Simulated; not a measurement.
Method: DFT PBE, scalar-relativistic, plane waves, PAW. Settings: cutoff 420 eV, Γ-centred meshes spaced at most about 0.3 Å⁻¹, and about 0.25 Å⁻¹ or finer for metals (2π included), Gaussian smearing. No spin polarisation.

These are static total energies at zero pressure.

Two relaxed structures of CdPtF3:

1. Space group P4mm (No. 99), tetragonal, a = 4.592 Å, c = 4.239 Å. Cd is surrounded by 2 F at 2.08–2.16 Å and 4 F at 2.33 Å; Pt has 4 F at 2.30 Å; F on a site of symmetry 2mm is surrounded by 2 Pt at 2.30 Å and 2 Cd at 2.33 Å; F on a site of symmetry 4mm is surrounded by 2 Cd at 2.08–2.16 Å.

2. Space group Amm2 (No. 38), orthorhombic, a = 4.709 Å, b = 5.362 Å, c = 6.543 Å. Cd has 1 F at 2.10 Å, 4 F at 2.71 Å and 2 Pt at 2.76 Å; Pt has 4 F at 2.08–2.15 Å and 2 Cd at 2.76 Å; F on a site of symmetry m is surrounded by 2 Pt at 2.08–2.15 Å; F on a site of symmetry mm2 is surrounded by 1 Cd at 2.10 Å.

**Question.** Which is lower in energy, and by how much?

**Answer.** Cell 2 is lower, by 62 meV/atom. Cell 1 has space group P4mm (No. 99), 17.9 Å³/atom and no gap on its mesh; cell 2 has space group Amm2 (No. 38), 16.5 Å³/atom and no gap. Counting F atoms around Cd and Pt (those within 1.25 times the shortest such distance or 1.15 times the sum of covalent radii, 1.27 where that leaves under three; the shortest distance is added where it exceeds 1.18 times the sum of covalent radii), cell 1 has Cd 6, Pt 4 from 2.3 Å and cell 2 has Cd 1, Pt 4. The denser one is the lower, and pressure would at first widen the difference. Both come from invented guesses.

Spin–orbit coupling, which can matter for Pt, is left out. In P4mm, Amm2 an odd number of electrons in the primitive cell allows no gap without spin; a larger cell or a magnetic state could open one. A magnetic state wasn't ruled out in cells without spin, among them P4mm, Amm2. Cells relaxed within their symmetry can be saddle points.
